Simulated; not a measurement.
**Is this InGaN₂ structure a true minimum?**

It was reached by relaxing an invented guess, and it needn't be the stable form of this composition.

Theory: DFT PBE, scalar-relativistic, plane waves, PAW. Settings: cutoff 420 eV, Γ-centred mesh 10×10×10 on the computed 8-atom cell, Gaussian smearing of 0.02 eV; no spin polarisation.

The cell below (8 atoms, space group I-42d (No. 122)) is relaxed within its symmetry.

```yaml
crystal:
  lattice:
    - [-2.40899, 2.40899, 4.73854]
    - [2.40899, -2.40899, 4.73854]
    - [2.40899, 2.40899, -4.73854]
  atoms:
    - { symbol: In, position: [0.50000, 0.50000, 0.00000] }
    - { symbol: In, position: [0.25000, 0.75000, 0.50000] }
    - { symbol: Ga, position: [0.00000, 0.00000, 0.00000] }
    - { symbol: Ga, position: [0.75000, 0.25000, 0.50000] }
    - { symbol: N, position: [0.87500, 0.33943, 0.96443] }
    - { symbol: N, position: [0.37500, 0.91057, 0.03557] }
    - { symbol: N, position: [0.66057, 0.62500, 0.53557] }
    - { symbol: N, position: [0.08943, 0.12500, 0.46443] }
```

For the test it was strained at random (σ = 1.5 % a component), the atoms were moved at random (σ = 0.10 Å), and all was relaxed again on a coarse 4×4×4 mesh (in the run’s order of axes) with 0.10 eV smearing, with no symmetry imposed.

Q: What happens?

A: It returns, within 1 meV/atom of the unmoved cell on that mesh and with the same symmetry when read at 0.1 Å. So it is stable against the distortions that fit this cell and that this random move excites. Modes that don't fit the cell aren't tested.

Wall-clock times with 8 atoms in the input, where recorded: PBE single point, 1.3 s; PBE cell relaxation (2 runs), 26 to 27 s each. They ran on 4 threads of Arm Neoverse V2. Launch command: `dft run input.yaml --threads 4 --pin off --max-ram 8192MiB --backend cpu --events-out ev --progress --plain --runs-dir out`. Each time covers all that its run computed. The hosts were shared, and the program was a development build.
